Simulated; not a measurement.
## Relaxing ZrGeSe

Method: DFT PBE, scalar-relativistic, plane waves, PAW. Cutoff 420 eV, Γ-centred k mesh, Gaussian smearing, no spin polarisation in the final step.

The start puts ZrGeSe on the sites of a reported YSiAu cell (P6_3mc, No. 186), with Ge in place of Y, Zr in place of Si, Se in place of Au, at a guessed volume.

```yaml
crystal:
  lattice:
    - [4.22510, 0.00000, 0.00000]
    - [-2.11255, 3.65905, 0.00000]
    - [0.00000, 0.00000, 7.43531]
  atoms:
    - { symbol: Zr, position: [0.33333, 0.66667, 0.77500] }
    - { symbol: Zr, position: [0.66667, 0.33333, 0.27500] }
    - { symbol: Ge, position: [0.00000, 0.00000, 0.00000] }
    - { symbol: Ge, position: [0.00000, 0.00000, 0.50000] }
    - { symbol: Se, position: [0.33333, 0.66667, 0.23400] }
    - { symbol: Se, position: [0.66667, 0.33333, 0.73400] }
```

Cell and atoms relax at zero pressure; the relaxation can't lower the symmetry of the start. After a coarse first stage the cell is made exact in the group found at 0.06 Å.

Energies over the elements count from the elements' standard structures at the same level, with no empirical corrections.

Problem. Describe the relaxed structure.

Solution. It ends in P6_3/mmc (No. 194). Conventional cell: a = 5.015 Å, c = 5.360 Å. Around Zr lie 2 Se at 2.68 Å, 3 Se at 2.90 Å and 6 Ge at 3.19 Å; Ge has 2 Ge at 2.68 Å, 6 Se at 3.19 Å and 6 Zr at 3.19 Å; Se is coordinated by 2 Zr at 2.68 Å, 3 Zr at 2.90 Å and 6 Ge at 3.19 Å.

Space group P6_3/mmc (No. 194). a = 5.015 Å, b = 5.015 Å, c = 5.360 Å, α = 90.00°, β = 90.00°, γ = 120.00°
| atom | site | symmetry | x | y | z |
| --- | --- | --- | --- | --- | --- |
| Zr | 2d | -6m2 | 0.3333 | 0.6667 | 0.7500 |
| Ge | 2a | -3m. | 0.0000 | 0.0000 | 0.0000 |
| Se | 2c | -6m2 | 0.3333 | 0.6667 | 0.2500 |

Problem. What are its volume, energy, density and gap?

Solution. The volume per atom is 19.46 Å³ and the density is 6.91 g/cm³. The energy over the elements is -0.56 eV/atom and the gap on the 12×12×8 mesh is 0 eV (a metal).

The final run used a 12×12×8 mesh on its 6-atom cell and 0.10 eV smearing. The k mesh leaves about 4 meV/atom of noise in metals. Symmetry constrained the relaxation, so the result can be a saddle point.

Cost: 3 runs of about 10 core-minutes in all, on AMD EPYC (Zen 3) (shared hosts).